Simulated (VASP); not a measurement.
# C₂H₄F₂: convergence, constrained molecular dynamics

C₂H₄F₂, molecule in box, 8 atoms in the cell. PBE, constrained or biased molecular dynamics; PAW potentials C, F, H (PBE set). VASP 6.6.1.

Wanted: energy drift within 1 meV/atom/ps; energy fluctuation within 1 meV/atom.

Held coordinates: all bonds to hydrogen; Force field (from an earlier run): trained on the fly.

POSCAR:
```
H2CF
   1.00000000000000
     8.0000000000000000    0.0000000000000000    0.0000000000000000
     0.0000000000000000    8.5000000000000000    0.0000000000000000
     0.0000000000000000    0.0000000000000000    8.5000000000000000
  C               F               H
     2     2     4
Direct
     0.5012756451359707    0.5936033112897331    0.5312852977573739
     0.4951372191755304    0.4197271433309184    0.5002412255647530
     0.6295849191517288    0.3448527230532217    0.5721442787198625
     0.5094566731572926    0.3899550878183844    0.3399300731997868
     0.6192145683322449    0.6422773419389419    0.4864743939108842
     0.4926045733045357    0.6157217799705444    0.6583333445296983
     0.3959979905613912    0.6518901611597879    0.4722380786984214
     0.3805908911813038    0.3600900814384674    0.5410709376192221
```

## Time step (fs)

| Time step (fs) | Energy drift (meV/atom/ps) | Energy fluctuation (meV/atom) |
|---|---|---|
| 4 | 0.0 | 0.3 |
| 3 | 0.0 | 0.2 |
| 2 | 0.0 | 0.1 |
| 1.5 | 0.0 | 0.0 |
| 1 | 0.0 | 0.0 |
| 0.5 (reference) | 0.0 | 0.0 |

Chosen: 4, the loosest value from which every tighter one stays within half of the tolerance.

## All choices together

| Input | Energy drift (meV/atom/ps) | Energy fluctuation (meV/atom) |
|---|---|---|
| no constraints at a long step (naive) | no result | no result |
| chosen settings | 0.0 | 0.3 |
| reference settings throughout | 0.0 | 0.0 |

The tolerance is met.

## The input

INCAR:
```
SYSTEM = H2CF
ANDERSEN_PROB = 0.0
ENCUT = 400
IBRION = 0
ISIF = 2
ISMEAR = 0
ISYM = 0
LCHARG = .False.
LWAVE = .False.
MDALGO = 1
ML_LMLFF = .True.
ML_MODE = run
ML_OUTBLOCK = 10
NSW = 2500
NWRITE = 0
POTIM = 4.0
PREC = Normal
RANDOM_SEED = 728269 0 0
SHAKETOL = 1E-6
SIGMA = 0.05
TEBEG = 300
```

KPOINTS:
```
k-points
0
Gamma
  1 1 1
```

ICONST:
```
R 1 5 0
R 1 7 0
R 1 6 0
R 2 8 0
```

Commands:
```
cat potpaw_PBE.64/C/POTCAR potpaw_PBE.64/F/POTCAR potpaw_PBE.64/H/POTCAR > POTCAR
cp ../ML_FF ML_FF
cp ../POSCAR.min POSCAR
mpirun -np 4 vasp_gam > vasp.out
```

Limits: ML_FF is the force field of an earlier training run on this subject; POSCAR.min is its relaxed minimum; no thermostat acts, so the chosen run averages 143 K and not 300 K; forces come from a force field fitted to DFT on this subject alone.

The chosen input took VASP 6.6.1 16 s on 4 cores (Intel Xeon Platinum 8488C (Sapphire Rapids)), a shared host.
